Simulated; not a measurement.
**Competing defect configurations in β-Ga2O3, charge −2**

Calculated with an electronic-structure code (density functional theory, PAW, plane waves); no spin–orbit coupling unless a column names it. Supercell Ga47LiO72, charge −2, a = 12.277 Å, b = 9.142 Å, c = 11.621 Å, α = 90.00°, β = 103.72°, γ = 90.00°, the single k point (¼, ¼, ¼) without its symmetry partners. All starts hold the same atoms, so total energies compare directly. Each was relaxed with PBEsol in a fixed cell.

Starts (places in fractions of the cell):
- start 1: Li started on a Ga site at (0.410, 0.500, 0.602)
- start 2: Li started on a Ga site at (0.659, 0.333, 0.657)

Problem. Which start is likely to end lowest, and by about how much?

Solution. PBEsol: start 2, by 0.11 eV over the next.

```
  start  PBEsol energy above the lowest (eV)  moment (μB; PBEsol)    nearest atoms at the end (Å)
start 1                                 0.11          0 (no spin)  O 1.87, O 1.87, O 1.90, O 1.96
start 2                                 0.00          0 (no spin)  O 1.98, O 2.04, O 2.04, O 2.12
```

By PBEsol the Boltzmann weight of the second against the lowest is about 0.3 at 1000 K, before site counts and vibrations.

Nearest atoms count from the first placed atom, else from the first vacant site. Each end is a point of small forces, not tested as a minimum, and a lower structure may exist that no start reached.

Timing: 3 timed runs behind this (inputs of 120 atoms) took 8.3 to 82 s of wall time each, on one NVIDIA GB200 or GB300 GPU, with 8 threads of Arm Neoverse V2. Among them: PBEsol relaxation, 13 s on one NVIDIA GB300 GPU, with 8 threads. The hosts were shared, so the times are rough. The program was a development build.
